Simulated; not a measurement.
**Two states of Mg2HW2**

```
W Mg H
1.0
     4.89775    0.04711    0.04061
     0.05698    5.89782    0.07973
     0.07235    0.06959    5.14933
W Mg H
2 2 1
Direct
  0.01463 0.17243 0.27500
  0.99154 0.80338 0.75659
  0.49789 0.68275 0.26958
  0.48741 0.32655 0.73006
  0.38948 0.05280 0.50728
```

The numbers come from plane-wave PAW DFT: r2SCAN, with U = 3.17 eV and J = 0.7 eV on W d (all-electron-ortho-atomic projectors), 500 eV, 4×3×4 (shifted by 0, 0.5, 0 steps) k points, fermi-dirac occupations (width 0.1 eV). Nothing was relaxed.

State A: W1 up, W2 up (collinear spin). State B: W1 down, W2 up (collinear spin).

Which state is lower, and how do they differ?

State B is lower by 165.8 meV an atom at zero smearing; in free energy at this smearing B lies -163.8 meV an atom from A.

```tsv
state	free energy (meV/atom)	largest moment in a small sphere (μB)	net moment (μB/cell)	gap on mesh (eV)	pressure (GPa)	largest force (eV/Å)
A	163.8	3.17	9.52	metal	-8.3	0.87
B	0.0	3.12	0.05	metal	-10.2	0.95
```

Origin: a cell with a point defect, so it need not be a known compound. Caveats: the k mesh is coarse if the cell is a metal; atoms or cell far from equilibrium.

Time and hardware: of two timed runs behind this (inputs of 5 atoms), the shorter took 2.3 min of wall time and the longer 2.5 min, on one thread (processor not recorded). The program was a development build.
